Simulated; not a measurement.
CsCl-type ZrIr

The computed numbers are results of PBEsol, scalar-relativistic (no spin polarisation) in a plane-wave PAW code at 420 eV, Γ-centred 10×10×10 mesh, 0.05 eV Gaussian smearing; PAW files: the program's generated set soft_2.

```
Zr Ir
1.0
     3.26751    0.00000    0.00000
     0.00000    3.26751    0.00000
     0.00000    0.00000    3.26751
Zr Ir
1 1
Direct
  0.00000 0.00000 0.00000
  0.50000 0.50000 0.50000
```

The start was a prototype's sites filled with these elements; the Crystallography Open Database holds the compound in this structure.

Cell and atoms are those of this level's equilibrium.

The cell has space group Pm-3m (read at 0.01 Å). In it the stress is 0.04, 0.04, 0.04, 0.00, 0.00, 0.00 GPa and the largest force component 0.000 eV/Å. Each change below starts from this cell, without further relaxation. Stress is in GPa, positive in compression, in the order xx, yy, zz, yz, xz, xy; energies are counted from the cell above and are free energies with the smearing's entropy, which match forces and stress in a metal.

Q: One atom was moved along a Cartesian axis, and these forces appeared. Which atom, and about how far?
```
atom  Fx (eV/Å)     Fy      Fz
 Zr1      0.000  0.000   0.270
 Ir2      0.000  0.000  -0.270
```

A: Atom 2 (Ir) is moved by 0.05 Å along z; the energy changes by 6.7 meV per cell. Moving the other atom the opposite way is the same thing.

Q: A single strain component, atoms carried along, gave the stress -4.05, -3.57, -4.05, 0.00, 0.00, 0.00. Which component, and about how large?

A: An engineering strain of 2 % in yy; the energy changes by 6.8 meV per cell.

Scalar-relativistic only: spin–orbit splittings of the heavy atoms' levels are missing. The relaxed cell is 4 % smaller in volume than the cell of this structure in the Crystallography Open Database (18.26 Å³/atom, 1980).

Run times: 3 timed runs behind this (PBEsol single point; inputs of 2 atoms) took 1.9 to 3.8 s of wall time each, on 4 threads (processor not recorded). The program was a development build.
